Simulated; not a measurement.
Crystal: CrN.

```xyz
4
Lattice="-1.4481 2.5082 2.8266 2.8962 0.0000 2.8266 1.4481 2.5082 0.0000" Properties=species:S:1:pos:R:3 pbc="T T T"
Cr    0.0000    0.0000    0.0000
Cr    1.4481    2.5082    2.8266
N     1.4481    0.8361    1.4133
N     2.8962    3.3443    4.2399
```

The cell comes from a database or a generator and needn't be the stable form of this composition.

The cell isn't the ideal one: another cell of the same crystal, with 4 atoms.

Base run:

| Item | Value |
| --- | --- |
| Program | unnamed code |
| Functional | LDA |
| Potentials or basis | built-in PAW |
| Cutoff | 420 eV (not typed: the program's choice for these potentials) |
| k mesh | 7 × 7 × 7 |
| Occupations | gaussian, width 0.05 eV |
| Spin | collinear spin, antiferromagnetic start |
| Starting moments | [3.0, -3.0, 0.0, 0.0] μB |

Its results: band gap on the k mesh none (metal or under the smearing width); pressure -61.2 GPa; net moment 0.00 μB per cell; site moments Cr +0.95, -0.95; N +0.00, -0.00 μB; largest force 0.090 eV/Å.

The run is repeated on the same cell with these changes: hubbard terms from none to Cr d U = 4 eV; hubbard projectors from none to ortho-atomic (the default). What comes out?

Band gap on the k mesh none (metal or under the smearing width); pressure -28.4 GPa; net moment 0.00 μB per cell; site moments Cr +2.67, -2.67; N -0.00 μB; largest force 0.015 eV/Å.

Caveats: the pressure on the cell as given is tens of GPa; the PAW data sets come from PBE, with cores solved anew for the run's functional, which leaves a small shift of forces and pressure; the magnetic or orbital state may not be the lowest (some runs).

Wall time of the runs with 4 atoms in the input: LDA single point, 4.7 s; LDA+U single point, 16 s. They ran on 2 threads of Intel Xeon Platinum 8488C (Sapphire Rapids). Launch command: `dft run input.yaml --threads 2 --pin off --max-ram 5632MiB --backend cpu --events-out ev --progress --plain --runs-dir out`. This isn't a like-for-like benchmark. The hosts were shared with other jobs. The program was a development build.
